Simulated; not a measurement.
## Pressure against volume in Na₃LaO₃

It was reached by relaxing an invented guess, and it needn't be the stable form of this composition.

Method: DFT PBE, scalar-relativistic, plane waves, PAW. Cutoff 420 eV, Γ-centred 6×6×6 mesh (7-atom cell), Gaussian smearing of 0.02 eV, no spin polarisation.

Space group Pm-3m (No. 221). a = 4.897 Å, b = 4.897 Å, c = 4.897 Å, α = 90.00°, β = 90.00°, γ = 90.00°
| atom | site | symmetry | x | y | z |
| --- | --- | --- | --- | --- | --- |
| Na | 3d | 4/mm.m | 0.0000 | 0.5000 | 0.0000 |
| La | 1b | m-3m | 0.5000 | 0.5000 | 0.5000 |
| O | 3c | 4/mm.m | 0.5000 | 0.0000 | 0.5000 |

The cell was set to several volumes, with shape and atoms relaxed at each where symmetry leaves them free. Pressure is positive in compression, and energies count from the lowest row.

```
row  V (Å³/atom)  P (GPa)  ΔE (meV/atom)  gap on mesh (eV)
  1       14.765    12.24           68.8              0.75
  2       15.268        ?              ?                 ?
  3       15.771     5.15           15.3              0.92
  4       16.275     2.37            3.6              0.98
  5       16.778     0.01            0.0              1.02
  6       17.281    -2.01            3.2              1.06
  7       17.785    -3.73           12.3              1.09
  8       18.456    -5.64           32.1              1.11
```

**Question.** Find B = −V·ΔP/ΔV from rows 4 and 6 and from rows 1 and 3, and from the two its slope B′ and its value B0 at zero pressure.

**Answer.** Rows 4 and 6 give −(16.275 + 17.281)/2 × (-2.01 − (2.37))/(17.281 − 16.275) = 73.0 GPa at a mean pressure of 0.18 GPa. Rows 1 and 3 give −(14.765 + 15.771)/2 × (5.15 − (12.24))/(15.771 − 14.765) = 107.6 GPa at a mean pressure of 8.70 GPa. So B′ = (107.6 − 73.0)/(8.70 − (0.18)) = 4.06 and B0 = 73.0 − 4.06 × (0.18) = 72.3 GPa. A third-order Birch–Murnaghan fit to all the energies gives B0 = 72.7 GPa and B′ = 4.3.

**Question.** Estimate the pressure and energy of row 2.

**Answer.** From row 5, V0 = 16.778 × (1 + (0.01)/72.3) = 16.780 Å³/atom. Murnaghan's form P = (B0/B′)·[(V0/V)^B′ − 1] gives (72.3/4.06) × [(16.780/15.268)^4.06 − 1] = 8.32 GPa; the computed pressure is 8.41 GPa, so the estimate is off by -0.09 GPa. The work of compression from row 3, with the mean of the two pressures, gives ΔE = 15.3 + (8.32 + 5.15)/2 × (15.771 − 15.268)/160.2 × 1000 = 36.4 meV/atom (1 eV/Å³ = 160.2 GPa); the computed value is 36.5 meV/atom.

**Question.** Fit the gap against pressure through the other rows and estimate it at the computed pressure of row 2.

**Answer.** Over the 7 rows the mean pressure is 1.1986 GPa and the mean gap is 0.990 eV. The sums of products of deviations are S_xx = 221.7 and S_xy = -4.512, so the slope is -4.512/221.7 = -0.02035 (r = -0.99, rms misfit 0.01 eV). At 8.41 GPa the line gives 0.990 + (-0.02035) × (8.41 − 1.1986) = 0.84 eV. The computed value is 0.84 eV, so the line is off by 0.00 eV, no more than the largest miss among the fitted rows (0.02 eV).

Kohn–Sham gaps at this level usually fall short of measured ones. All volumes keep the k mesh of the relaxed cell. A later test with randomly moved atoms came back to the same energy, though modes that don't fit the test's cell weren't probed.

Wall time of the runs with 7 atoms in the input, where recorded: PBE single point (7 runs), 4.3 to 8 s each; PBE cell relaxation (2 runs), 33 to 34 s each. They ran on one thread of Intel Xeon at 2.7 GHz. Launch command: `dft run input.yaml --threads 1 --pin off --max-ram 2560MiB --backend cpu --events-out ev --progress --plain --runs-dir out`. The times give a sense of scale, and aren't a controlled comparison. The hosts were shared, and the program was a development build.
